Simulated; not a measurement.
# How far is this ZrAl3 from the hull?

Method: DFT PBE, scalar-relativistic, plane waves, PAW. All cells share a 420 eV cutoff and Γ-centred k meshes spaced about 0.3 Å⁻¹ or finer (0.25 for metals, 2π included). No spin polarisation.

The zero of energy is the elements' standard structures at the same level; no fitted shifts are applied.

Temperature and zero-point effects are left out. The k mesh leaves some 4 meV/atom of noise in the energy of each metallic cell.

The competitors are the elements and 5 reference phases of this chemical system (from databases or known types: Zr2Al, Zr3Al, Zr4Al3, ZrAl2, ZrAl3), relaxed at the same level; other known phases may be missing.

The candidate was reached from: TiMo3 type (Immm), changed on relaxing.

```cif
data_structure
_symmetry_space_group_name_H-M 'I4/mmm'
_symmetry_Int_Tables_number 139
_cell_length_a 3.9602
_cell_length_b 3.9602
_cell_length_c 9.0211
_cell_angle_alpha 90.000
_cell_angle_beta 90.000
_cell_angle_gamma 90.000
_cell_volume 141.48
loop_
_atom_site_label
_atom_site_type_symbol
_atom_site_symmetry_multiplicity
_atom_site_Wyckoff_symbol
_atom_site_fract_x
_atom_site_fract_y
_atom_site_fract_z
_atom_site_occupancy
Zr1 Zr 2 a 0.00000 0.00000 0.00000 1
Al1 Al 4 d 0.50000 0.00000 0.25000 1
Al2 Al 2 b 0.50000 0.50000 0.00000 1
```

Task: Is it stable, and against what?

Result: Not the lowest form: another structure of the same formula lies lower. Its formation energy is -0.461 eV/atom. The lowest competing phase at this composition is this:

```csv
phase,space group,source,share of atoms,ΔE_f (eV/atom)
ZrAl3,I4/mmm (No. 139),Materials Project,1.0000,-0.487
```

The candidate lies 26 meV/atom above this phase. The same end was reached from a Materials Project cell. That margin is within the range where metastable phases are often made. Phonons aren't part of this comparison. It has the TiAl3 (D0_22) type.
